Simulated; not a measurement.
# Lu2SiO5: the cost of one run

Computed with an electronic-structure code (DFT PBE, scalar-relativistic, plane waves, PAW, unless a step names another level, unless a step's input says otherwise).

6 further runs of the same task are left out: 5 that didn't finish, 1 set aside as unsound or not needed. Runs told in other sessions of the task aren't counted.

**1. The system as given**

Symmetry: Cmc2_1, No. 36, orthorhombic system. Conventional cell: a = 14.822 Å, b = 5.279 Å, c = 5.363 Å, α = 90.00°, β = 90.00°, γ = 90.00°. Lu (site symmetry 1) has 6 O at 2.14 to 2.35 Å in its first shell of neighbours. Si (site symmetry m) has 4 O at 1.61 to 1.73 Å in its first shell of neighbours. O (site symmetry m) has 2 Si at 1.69 to 1.73 Å in its first shell of neighbours. O (site symmetry 1) is surrounded by 1 Si at 1.61 Å and 2 Lu at 2.32 to 2.35 Å. O (site symmetry 1) has 4 Lu at 2.14 to 2.25 Å in its first shell of neighbours.

As a file:

```xyz
16
Lattice="7.4111 -2.6395 0.0000 7.4111 2.6395 0.0000 0.0000 0.0000 5.3632" Properties=species:S:1:pos:R:3 pbc="T T T"
Lu   10.0425    1.0830    0.4266
Lu   10.0425   -1.0830    3.1082
Lu    4.7798    1.0830    0.4266
Lu    4.7798   -1.0830    3.1082
Si    7.4111   -1.6171    4.9756
Si    7.4111    1.6171    2.2940
O     7.4111    2.4224    0.7674
O     8.7590   -0.7321    5.0142
O     6.0633   -0.7321    5.0142
O     7.4111   -2.4224    3.4490
O     8.7590    0.7321    2.3326
O     6.0633    0.7321    2.3326
O     3.4220   -0.0443    4.3985
O     3.4220    0.0443    1.7169
O    11.4002    0.0443    1.7169
O    11.4002   -0.0443    4.3985
```

It came out lowest among 15 distinct ends of the trial cells. At a tolerance of 0.02 Å it has space group Cmc2_1 (No. 36).

**2. Electronic structure at the relaxed geometry**

Input file input.yaml:

```yaml
crystal:
  lattice:
    - [7.411131015, -2.6395191376, 0.0]
    - [7.411131015, 2.6395191376, 0.0]
    - [0.0, 0.0, 5.3631651322]
  atoms:
    - { symbol: Lu, position: [0.4723661232, 0.8826864078, 0.0795380421] }
    - { symbol: Lu, position: [0.8826864078, 0.4723661232, 0.5795380421] }
    - { symbol: Lu, position: [0.1173135922, 0.5276338768, 0.0795380421] }
    - { symbol: Lu, position: [0.5276338768, 0.1173135922, 0.5795380421] }
    - { symbol: Si, position: [0.8063323869, 0.1936676131, 0.9277404768] }
    - { symbol: Si, position: [0.1936676131, 0.8063323869, 0.4277404768] }
    - { symbol: O, position: [0.0411345775, 0.9588654225, 0.1430823262] }
    - { symbol: O, position: [0.7296105159, 0.4522568247, 0.934924919] }
    - { symbol: O, position: [0.5477431753, 0.2703894841, 0.934924919] }
    - { symbol: O, position: [0.9588654225, 0.0411345775, 0.6430823262] }
    - { symbol: O, position: [0.4522568247, 0.7296105159, 0.434924919] }
    - { symbol: O, position: [0.2703894841, 0.5477431753, 0.434924919] }
    - { symbol: O, position: [0.2392595508, 0.222480324, 0.8201256374] }
    - { symbol: O, position: [0.222480324, 0.2392595508, 0.3201256374] }
    - { symbol: O, position: [0.7607404492, 0.777519676, 0.3201256374] }
    - { symbol: O, position: [0.777519676, 0.7607404492, 0.8201256374] }
basis:
  ecutwfc: 420
kpoints:
  mp_grid: { grid: [6, 6, 4] }
  band_path:
    path:
      - [[0.0, 0.0, 0.0], [0.5, 0.5, 0.0], [0.28171178, 0.71828822, 0.0]]
      - [[-0.28171178, 0.28171178, 0.0], [0.0, 0.0, 0.0], [0.0, 0.0, 0.5], [-0.28171178, 0.28171178, 0.5]]
      - [[0.28171178, 0.71828822, 0.5], [0.5, 0.5, 0.5], [0.5, 0.5, 0.0]]
      - [[0.0, 0.0, 0.0], [0.0, 0.5, 0.0], [0.0, 0.5, 0.5], [0.0, 0.0, 0.5], [0.5, 0.5, 0.5]]
    npoints: 10
hamiltonian:
  xc: pbe
scf:
  occupations: { method: gaussian, width: 0.02 }
  n_extra_bands: 40
output:
  forces: true
  stress: true
  eigenvalues: true
  populations: true
  dos: { projected: true, de: 0.02, nscf_kmesh: { grid: [9, 9, 6] } }
  bader: false
  write_density: true
  write_potential: true
  elf: true
  volumetric_format: npy
```

On the command line:

```
> dft run input.yaml --threads 1 --pin off --max-ram 2560MiB --backend cpu --events-out ev --progress --plain --runs-dir out
```

What time and memory should one allow on 1 thread of Intel Xeon Platinum 8375C at 2.90GHz (Ice Lake), shared host?

About 7.6 min, with a peak of 1.8 GiB.
